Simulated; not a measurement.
**A P vacancy in zincblende AlP, 63 atoms, charge −1**

All numbers come from an electronic-structure code (PAW, plane waves, no spin–orbit coupling) at the single k point (¼, ¼, ¼) without its symmetry partners. The atoms were relaxed with PBEsol in a fixed cell; other functionals are single points on those atoms unless said otherwise. The valence top and gap of the host come from its small cell on a dense mesh, with the band extrema sought between the mesh points, lined up by the mean potential, PBEsol gap 1.45 eV, HSE06 gap 2.28 eV. The charge correction uses an assumed dielectric constant of 9.8.

Cell: a = 10.940 Å, b = 10.940 Å, c = 10.940 Å, α = 90.00°, β = 90.00°, γ = 90.00°.

Nearest atoms after relaxation, from the placed atom (for vacancies from the middle of the vacant sites): Al at 1.97 Å, Al at 2.05 Å, Al at 2.05 Å, Al at 2.10 Å, P at 3.60 Å.

Chemical potentials μ are those of reference phases of the elements at zero temperature by the same functional (the usual solids, diamond for C, grey Sn, and the molecules H2, N2, O2, F2, Cl2, Br2 and S8).

```csv
functional,E(defect) − E(host) − Σ nμ + q·E_VBM (eV),monopole (eV),alignment (eV),formation energy at E_F = VBM (eV),moment (μB),"wall time, shared host"
PBEsol,5.08,0.19,0.01,5.28,0 (no spin),87 s on 7 threads of Neoverse-V2 (relaxation)
HSE06,6.21,0.19,0.01,6.41,0 (no spin),2.9 min on 7 threads of Neoverse-V2
```

Problem. How does the monopole term follow by hand for this cubic cell?

Solution. q²·α·e²/(4πε₀)/(2εL) with the Madelung constant α = 2.837 and e²/4πε₀ = 14.40 eV·Å: 1 × 2.837 × 14.40 / (2 × 9.8 × 10.940) = 0.19 eV.

HSE06 one-electron levels near the gap (the ten most localised at most), from the host's valence top, not corrected for the charge's images:

| level (eV) | spin | filling | atoms sharing it | element of the atom with most weight |
| --- | --- | --- | --- | --- |
| -0.28 | both | 2.00 | 40.9 | spread |
| 0.88 | both | 2.00 | 12.8 | Al |
| 2.44 | both | 0.00 | 29.8 | spread |
| 2.57 | both | 0.00 | 29.8 | spread |

All elements are taken at their own reference at once; growth conditions shift these energies, within the limits that competing phases set.

One k point and a cell of this size can leave errors of several tenths of an eV in such numbers.
